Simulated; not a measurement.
An ordered 6-atom cell of In₃As₂N on the zincblende lattice (I-4m2): a relaxation of cell and atoms (PBE). It starts from a guessed cell.

Input (YAML):
```yaml
crystal:
  lattice:
    - [-1.9499571346, 1.9499571346, 8.2729674773]
    - [1.9499571346, -1.9499571346, 8.2729674773]
    - [1.9499571346, 1.9499571346, -8.2729674773]
  atoms:
    - { symbol: "N", position: [0.0, 0.0, 0.0] }
    - { symbol: In, position: [0.5833333333, 0.0833333333, 0.5] }
    - { symbol: As, position: [0.6666666667, 0.6666666667, 0.0] }
    - { symbol: In, position: [0.25, 0.75, 0.5] }
    - { symbol: As, position: [0.3333333333, 0.3333333333, 0.0] }
    - { symbol: In, position: [0.9166666667, 0.4166666667, 0.5] }
kpoints:
  mp_grid: { grid: [8, 8, 8] }
hamiltonian:
  xc: pbe
scf:
  occupations: { method: fermi_dirac, width: 0.02 }
relax:
  f_tol: 0.005
  cell: {}
output:
  write_density: true
  write_potential: true
  elf: true
  volumetric_format: npy
```

Run as `dft run input.yaml --threads 4 --pin off --max-ram 6451MiB --backend cpu --events-out ev --progress --plain --runs-dir out`.

Problem. What wall time did it need on 4 threads of Arm Neoverse V2, with other jobs on the host, and what peak of host memory did it reach?

Solution. About 100 s, with a peak of 0.68 GiB.

Main lines of the log:
```
Functional definition: PBE
Crystal: 6 atoms, lattice volume = 125.826 Å³
Basis set: ecut = 420 eV, 2527 PW (Γ), FFT grids on a1−a2, a2, a1+a3
Bands: 45, of which v1, the nominal top of the filled ones, is band 37 counted from 1 (36 counted from 0)
Symmetry: 8 space group operations
Space group: I-4m2 (ITA 119)
k-points: 59 of 512 (time reversal used)
relax step 1: F+E_penalty+E_count = -26887.02701219 eV  max|allowed force component| = 4.518e0 eV/Å  Δτ_max = 0.0000 Å  P = +18.651 GPa  Ω = 125.826 Å³
relax step 2: F+E_penalty+E_count = -26888.99816081 eV  max|allowed force component| = 1.674e0 eV/Å  Δτ_max = 0.1949 Å  P = +7.356 GPa  Ω = 134.978 Å³
relax step 3: F+E_penalty+E_count = -26889.50360240 eV  max|allowed force component| = 1.952e-1 eV/Å  Δτ_max = 0.1471 Å  P = +2.091 GPa  Ω = 141.627 Å³
relax step 4: F+E_penalty+E_count = -26889.55569643 eV  max|allowed force component| = 9.250e-2 eV/Å  Δτ_max = 0.0169 Å  P = +0.385 GPa  Ω = 145.020 Å³
relax step 5: F+E_penalty+E_count = -26889.55982760 eV  max|allowed force component| = 1.932e-2 eV/Å  Δτ_max = 0.0138 Å  P = -0.016 GPa  Ω = 145.785 Å³
relax step 6: F+E_penalty+E_count = -26889.56006252 eV  max|allowed force component| = 3.251e-3 eV/Å  Δτ_max = 0.0038 Å  P = +0.040 GPa  Ω = 145.627 Å³
relax step 7: F+E_penalty+E_count = -26889.58200824 eV  max|allowed force component| = 3.923e-3 eV/Å  Δτ_max = 0.0000 Å  P = +0.180 GPa  Ω = 145.627 Å³  (SCF on a basis re-selected at this cell)
relax step 8: F+E_penalty+E_count = -26889.58189786 eV  max|allowed force component| = 9.081e-3 eV/Å  Δτ_max = 0.0004 Å  P = -0.037 GPa  Ω = 146.123 Å³
relax step 9: F+E_penalty+E_count = -26889.58197544 eV  max|allowed force component| = 2.508e-4 eV/Å  Δτ_max = 0.0007 Å  P = -0.000 GPa  Ω = 146.043 Å³
relax step 10: F+E_penalty+E_count = -26889.58223911 eV  max|allowed force component| = 2.263e-4 eV/Å  Δτ_max = 0.0000 Å  P = +0.000 GPa  Ω = 146.043 Å³  (SCF on a basis re-selected at this cell)
SCF converged after 6 iterations
Free energy (F): -26889.582239 eV
Internal energy: -26889.581673 eV  (E = F + TS)
E sigma→0 (E₀):  -26889.581956 eV
Entropy (-TS):   -0.000566 eV (-0.094 meV/atom)
Fermi energy:    7.953001 eV
--- Stress (GPa, compression-positive) ---
        0.000329       0.000000       0.000000
        0.000000       0.000329       0.000000
        0.000000       0.000000      -0.000433
  P = ⅓ Tr σ = 0.0001 GPa (0.001 kbar)
--- Relaxed structure (8 steps of the walk, 8 accepted, 2 SCFs on fresh bases) ---
  F+E_penalty+E_count = -26889.58223911 eV   max|allowed force component| = 2.263e-4 eV/Å
  cell:  # Å, volume = 146.0430 Å³
    - [-2.055015, 2.055015, 8.645513]
    - [2.055015, -2.055015, 8.645513]
    - [2.055015, 2.055015, -8.645513]
  atoms:
    - { symbol: N, position: [0.000000, 0.000000, 0.000000] }
    - { symbol: In, position: [0.560970, 0.060970, 0.500000] }
    - { symbol: As, position: [0.655723, 0.655723, 0.000000] }
    - { symbol: In, position: [0.250000, 0.750000, 0.500000] }
    - { symbol: As, position: [0.344277, 0.344277, 0.000000] }
    - { symbol: In, position: [0.939030, 0.439030, 0.500000] }
```

Planar averages along the third cell vector, from rho_z.tsv and v_z.tsv (valence density with its augmentation; electrostatic potential energy of an electron, of which only differences have a meaning):
```csv
z (Å),ρ (e/Å³),v_es (eV)
0.00,0.838,7.24
0.61,0.695,7.12
1.22,0.437,6.79
1.82,0.290,6.15
2.43,0.286,5.23
3.04,0.395,4.28
3.65,0.569,3.42
4.26,0.709,2.93
4.56,0.730,2.87
5.17,0.651,3.12
5.78,0.479,3.83
6.38,0.329,4.75
6.99,0.272,5.71
7.60,0.344,6.52
8.21,0.562,6.98
8.82,0.799,7.21
```

The walk took 8 steps, besides SCFs solved again on a fresh basis, and changed the volume by +16.1 %. The last SCF, on a fresh basis, lies 426 meV an atom below the first. Final cell: space group I-4m2 (No. 119), tetragonal; conventional cell a = 4.110 Å, c = 17.291 Å, 24.34 Å³ an atom. N has 4 In at 2.31 Å; In has 2 N at 2.31 Å and 2 As at 2.63 Å; As has 4 In at 2.62–2.63 Å; In has 4 As at 2.62 Å.

Values at 0 K without nuclear motion; spin polarisation is off, and the phase may be a hypothetical one.
